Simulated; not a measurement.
A crystal relaxed with r2SCAN has space group P-43m (No. 215) and a = 4.401 Å.

```tsv
atom	site	x	y	z
Al	3d	0.5000	0.0000	0.0000
Xx	4e	0.7555	0.2445	0.2445
Ga	1b	0.5000	0.5000	0.5000
```

With r2SCAN the valence top lies at M–Γ (0.78 of the way from M) and the conduction bottom at Γ, 4.00 eV higher; the smallest vertical gap, at Γ, is 4.01 eV. Least and direct gap differ so little that the kind isn't settled. The HSE06 gap is indirect, 4.629 eV (M–Γ (0.78 of the way from M) to Γ), below the direct gap of 4.630 eV at Γ. Least and direct gap differ so little that the kind isn't settled. Meshes: r2SCAN 6×6×6, HSE06 4×4×4. r2SCAN's ε∞ is 4.5 in all directions.

Question: Which element is Xx?
A. P
B. N
C. Sb
D. Bi

Answer: B. Xx is N: Al3GaN4, ordered on the zincblende lattice (P-43m) with 8 atoms a cell. Al is surrounded by 4 N at 1.89 Å; N is surrounded by 3 Al at 1.89 Å and 1 Ga at 1.95 Å; Ga is surrounded by 4 N at 1.95 Å.

Simulation only: spin-unpolarised, and no claim that this is the phase found in nature.

Where an edge lies off the special points, it is a point of the mesh or the k point where a search put PBE's edge or least direct gap, reused for the other functionals, whose own edges may lie a little apart.

The meshes of the hybrids are coarse, so their gaps aren't converged to the digits shown.

Cost: 7 timed runs behind this (inputs of 8 atoms) needed 2.6 to 37 s of wall time each (median 11 s), on 4 threads of Intel Xeon Platinum 8488C (Sapphire Rapids). For example: PBE band structure, 2.6 s; r2SCAN single point, 4.1 s; r2SCAN relaxation, 11 s; HSE06 single point, 37 s. The times give a sense of scale, and aren't a controlled comparison. The hosts were shared, so the times are rough. The program was a development build.
